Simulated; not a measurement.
Method: DFT PBE, scalar-relativistic, plane waves, PAW. Settings: cutoff 420 eV, Γ-centred meshes spaced at most about 0.3 Å⁻¹, and about 0.25 Å⁻¹ or finer for metals (2π included), Gaussian smearing. No spin polarisation.

These are static total energies at zero pressure.

Two relaxed structures of Sn₃GeSe:

A.

```
Sn Ge Se
1.0
     5.51309    0.00000    0.00000
     0.00000    5.51309    0.00000
     0.00000    0.00000    5.51309
Sn Ge Se
3 1 1
Direct
  0.50000 0.50000 0.00000
  0.00000 0.50000 0.50000
  0.50000 0.00000 0.50000
  0.00000 0.00000 0.00000
  0.50000 0.50000 0.50000
```

B.

```
Sn Ge Se
1.0
     5.41000    0.00000    0.00000
     0.00000    5.41000    0.00000
     0.00000    0.00000    5.41000
Sn Ge Se
3 1 1
Direct
  0.00000 0.50000 0.50000
  0.50000 0.00000 0.50000
  0.50000 0.50000 0.00000
  0.50000 0.50000 0.50000
  0.00000 0.00000 0.00000
```

Question: Which placement of the atoms is lower in energy, and by how much?

Answer: B is lower, by 44 meV/atom. The two share one framework of sites and differ in which element sits where. A has the antiperovskite type, space group Pm-3m (No. 221), 33.5 Å³/atom and no gap on its mesh; B has the antiperovskite type, space group Pm-3m (No. 221), 31.7 Å³/atom and no gap. Counting Ge or Sn atoms around Se (for each partner element, those within 1.25 times its shortest distance or 1.15 times the sum of covalent radii, where it is the nearest in units of that sum or under 1.3; the shortest distance is added where it is long for a bond), A has Se 6 and B has Se 12 from 3.8 Å. The denser one is the lower, and pressure would at first widen the difference. Even the lower one lies +0.48 eV/atom against the reference forms of the elements (uncorrected), so neither is stable at this level. Both come from invented guesses. The lowest form computed isn't among them: it has space group P4mm (No. 99), 30.2 Å³/atom and lies 0.41 eV/atom below the best shown.

The zero gap of Pm-3m at 33.5 Å³/atom, Pm-3m at 31.7 Å³/atom may come from the functional, which often closes small gaps.
